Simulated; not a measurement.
# AlH3O3: Field gradients at the nuclei

The cell is an entry of the Crystallography Open Database (COD; perhaps a calculated or model structure), ions relaxed with PBE at fixed cell.

Space group P2_12_12_1 (No. 19); a = 5.0635, b = 5.1397, c = 7.2556 Å.

| site | Wyckoff | site symmetry | x | y | z |
| --- | --- | --- | --- | --- | --- |
| Al | 4a | 1 | 0.7518 | 0.4997 | 0.0004 |
| H5 | 4a | 1 | 0.4649 | 0.7975 | 0.2533 |
| H9 | 4a | 1 | 0.2860 | 0.5417 | 0.5203 |
| H13 | 4a | 1 | 0.9196 | 0.8310 | 0.2014 |
| O17 | 4a | 1 | 0.3674 | 0.9631 | 0.2501 |
| O21 | 4a | 1 | 0.9154 | 0.8217 | 0.4409 |
| O25 | 4a | 1 | 0.9264 | 0.8193 | 0.0641 |

One atom of each set is listed.

All values are calculated (DFT, r2SCAN, plane waves and PAW, scalar-relativistic, 500 eV cutoff, Γ-centred 5×5×4 k-points, Fermi–Dirac smearing 0.02 eV), not measured.

Conventions: |V_zz| ≥ |V_yy| ≥ |V_xx|, η = (V_xx − V_yy)/V_zz, C_Q = eQV_zz/h.

27Al: I = 5/2, Q = 146.6 mb; 2H: I = 1, Q = 2.858 mb; 17O: I = 5/2, Q = -25.58 mb. Quadrupole moments are those of Pyykkö's year-2017 table.

| site | atoms | first shell | V_zz (10²¹ V/m²) | η | C_Q (MHz) |
| --- | --- | --- | --- | --- | --- |
| Al | 4 | 6 O at 1.91–1.96 Å | 0.63 | 0.55 | 2.24 |
| H5 | 4 | 1 O at 0.98 Å; also 2 O at 1.92–2.31 Å | 3.43 | 0.10 | 0.237 |
| H9 | 4 | 1 O at 1.00 Å; also 1 O at 1.68 Å | 2.73 | 0.10 | 0.189 |
| H13 | 4 | 1 O at 1.00 Å; also 1 O at 1.74 Å | 2.81 | 0.10 | 0.194 |
| O17 | 4 | 1 H at 0.98 Å, 2 Al at 1.92 Å; also 1 H at 1.92 Å | 10.75 | 0.80 | -6.65 |
| O21 | 4 | 1 H at 1.00 Å, 2 Al at 1.91–1.96 Å; also 1 H at 1.74 Å | 8.53 | 0.79 | -5.28 |
| O25 | 4 | 1 H at 1.00 Å, 2 Al at 1.92–1.95 Å; also 1 H at 1.68 Å | 9.22 | 0.81 | -5.70 |

At H5, H9 and H13 V_zz points along its bond to O (within 2°) in each case.

The largest force is 0.4 eV/Å, so the atoms aren't at the calculated equilibrium and relaxing them would move these values. With these PAW files V_zz is typically within 2 to 3 % of all-electron values, but misses above 10 % occur on Al.

Hardware: 1 thread of Arm Neoverse V2 (aarch64; 8 cores open to the job, memory cap 3.0 GiB, no GPU), a shared host with a load of 0.7 a core. Wall time 98 s, CPU time 98 s, peak memory 0.86 GiB.
